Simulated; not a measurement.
# Quadrupolar parameters in SnS under strain

The cell is a structure deposited in the COD, relaxed with PBE at fixed cell and then changed (z stretched by 2 %, ions relaxed).

```
Sn S
1.0
     0.00000    2.90000    2.95800
     2.90000    0.00000    2.95800
     2.90000    2.90000    0.00000
Sn S
1 1
Direct
  0.50000 0.50000 0.50000
  0.00000 0.00000 0.00000
```

Atoms are numbered from 1 in the order listed; like atoms form one site, named after its first atom.

The numbers come from a DFT calculation (PBE, plane waves and PAW, scalar-relativistic, 420 eV cutoff, Γ-centred 13×13×13 k-points, Fermi–Dirac smearing 0.02 eV).

Conventions: |V_zz| ≥ |V_yy| ≥ |V_xx|, η = (V_xx − V_yy)/V_zz, C_Q = eQV_zz/h.

33S: I = 3/2, Q = -69.40 mb. Nuclear quadrupole moments: year-2017 set (Pyykkö).

```tsv
site	atoms (order as listed)	first shell	V_zz (10²¹ V/m²)	η	C_Q (MHz)
Sn	1	6 S at 2.90–2.96 Å	2.72	0.00	–
S	2	6 Sn at 2.90–2.96 Å	0.11	0.00	-0.184
```

An axis of threefold or higher order runs through Sn and S, so V_zz lies along it and η is zero.

Sn has no stable isotope with a ground-state quadrupole moment in the table, so no C_Q is given.

Without spin–orbit coupling (the program notes it for Sn) the gradients can shift by some per cent, and by up to a factor of two, as the program warns. With a gap of 0.4 eV on this mesh, the gradients can still move by some per cent as the k-mesh gets denser.

Timing: the run behind this (2 atoms in its input) took 9.1 s of wall time on one thread of Intel Xeon Platinum 8488C (Sapphire Rapids), with a peak memory of 0.55 GiB. The command was `dft run input.yaml --threads 1 --pin off --max-ram 3072MiB --backend cpu --events-out ev --progress --plain --runs-dir out`. The host was shared, and the program was a development build.
